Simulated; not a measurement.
This guess for ZnCd3Se3S is about to be relaxed.

```cif
data_structure
_symmetry_space_group_name_H-M 'R3m:H'
_symmetry_Int_Tables_number 160
_cell_length_a 8.4548
_cell_length_b 8.4548
_cell_length_c 10.5184
_cell_angle_alpha 90.000
_cell_angle_beta 90.000
_cell_angle_gamma 120.000
_cell_volume 651.16
loop_
_atom_site_label
_atom_site_type_symbol
_atom_site_symmetry_multiplicity
_atom_site_Wyckoff_symbol
_atom_site_fract_x
_atom_site_fract_y
_atom_site_fract_z
_atom_site_occupancy
Zn1 Zn 3 a 0.33333 0.66667 0.66620 1
Cd1 Cd 9 b 0.66090 0.83045 0.83675 1
Se1 Se 9 b 0.49818 0.99636 0.25217 1
S1 S 3 a 0.33333 0.66667 0.90039 1
```

The calculation used DFT PBE, scalar-relativistic, plane waves, PAW. Cutoff 420 eV, Gaussian smearing, Γ-centred meshes. Cell and atoms relax first on a coarse mesh, the cell is then made exact in the group found at 0.06 to 0.08 Å, and last on a converged mesh; the steps can't lower the symmetry of their start. No spin polarisation.

A guess keeps its type if space group and coordination stay and the shape of the cell changes little (axis ratios within about 15 %, angles within 6°); the volume may change.

Task: Does this structure survive the relaxation?

Result: It keeps its type. The symmetry stays R3m (No. 160). The volume per atom grows by 15.4 %, from 27.1 to 31.3 Å³. The shortest distance goes from 2.46 Å (Zn–S) to 2.41 Å (Zn–S). The ratio c/a of the conventional cell changes by a factor of 1.01. Counting neighbours within 15 % of an atom's shortest distance, the start has Cd 4, S 4, Se 4, Zn 4 and the end Cd 4, S 4, Se 4, Zn 4.

The last run used a 6×6×6 mesh for its 8-atom cell and Gaussian smearing of 0.02 eV. A structure relaxed within its symmetry needn't be a true minimum. Another cell of the same search, in R3m, lies 111 meV/atom lower, so this cell isn't the stable form at this level.

Time and hardware: 3 of the runs behind this (PBE cell relaxation; inputs of 8 atoms) needed 26 s to 4.1 min of wall time each, on one thread of Intel Xeon Platinum 8259CL (Skylake/Cascade Lake). Launch command: `dft run input.yaml --threads 1 --pin off --max-ram 2560MiB --backend cpu --events-out ev --progress --plain --runs-dir out`. The hosts were shared, so the times are rough. The program was a development build.
